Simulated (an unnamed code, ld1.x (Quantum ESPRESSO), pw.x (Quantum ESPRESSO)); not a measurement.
**pw.x on fcc In: one setting changed**

Potential: ultrasoft, ld1.x (Quantum ESPRESSO) 7.5, PBE; core [Kr] 4d10, reference 5s2 5p1; waves: 5s (bound): rcut 1.80, rcutus 2.40 bohr; 5s channel at 0.8 Ry: rcut 1.80, rcutus 2.40 bohr; 5p (bound): rcut 2.75, rcutus 3.35 bohr; 5p channel at 0.15 Ry: rcut 2.75, rcutus 3.35 bohr; 5d channel at 0.3 Ry: rcut 2.90, rcutus 3.10 bohr; 5d channel at 1.3 Ry: rcut 2.90, rcutus 3.10 bohr; local part: all-electron potential smoothed inside 2.35 bohr (lloc = -1); core correction: a·sin(br)/r model core inside 1.85 bohr; augmentation: PSQ, inside the norm-conserving radii.

The reference run (k-mesh 12³, cutoffs 40/320 Ry, Fermi–Dirac 0.01 Ry, mixing_beta 0.4, conv_thr 1e-9, no spin) gives -0.44 GPa at 27.754 Å³/atom, where all-electron LAPW gives -0.32 GPa. This run, with its own iteration cap, changes occupations to fixed, a wrong or extreme entry chosen on purpose.

```
&control
  calculation='scf', prefix='x', pseudo_dir='./', outdir='./tmp', tstress=.true., disk_io='none'
/
&system
  ibrav=0, nat=1, ntyp=1, ecutwfc=40, ecutrho=320, nbnd=8,
  occupations='fixed'
/
&electrons
  conv_thr=1e-09, mixing_beta=0.4, electron_maxstep=70
/
ATOMIC_SPECIES
In 1.0 In.UPF
CELL_PARAMETERS angstrom
  0.00000000 2.40306322 2.40306322
  2.40306322 0.00000000 2.40306322
  2.40306322 2.40306322 0.00000000
ATOMIC_POSITIONS crystal
In 0.0000 0.0000 0.0000
K_POINTS automatic
12 12 12 0 0 0
```

```bash
pw.x < In.scf.in > In.scf.out
```

Q: How does the run end?

A: It stops with "electrons: charge is wrong: smearing is needed".

```
Message from routine setup:
     the system is metallic, specify occupations
     Message from routine setup:
     using ibrav=0 with symmetry is DISCOURAGED, use correct ibrav instead
     lattice parameter (alat)  =       6.4221  a.u.
     unit-cell volume          =     187.2933 (a.u.)^3
     number of electrons       =         3.00
     number of Kohn-Sham states=            8
     kinetic-energy cutoff     =      40.0000  Ry
     charge density cutoff     =     320.0000  Ry
     scf convergence threshold =      1.0E-09
     Exchange-correlation= PBE
     number of k points=    72
     iteration #  1     ecut=    40.00 Ry     beta= 0.40
     Error in routine electrons (1):
     charge is wrong: smearing is needed
```

The run took about 2.4 s on one core of a shared host (Neoverse-V1, 32 threads, 247 GiB, load 25).
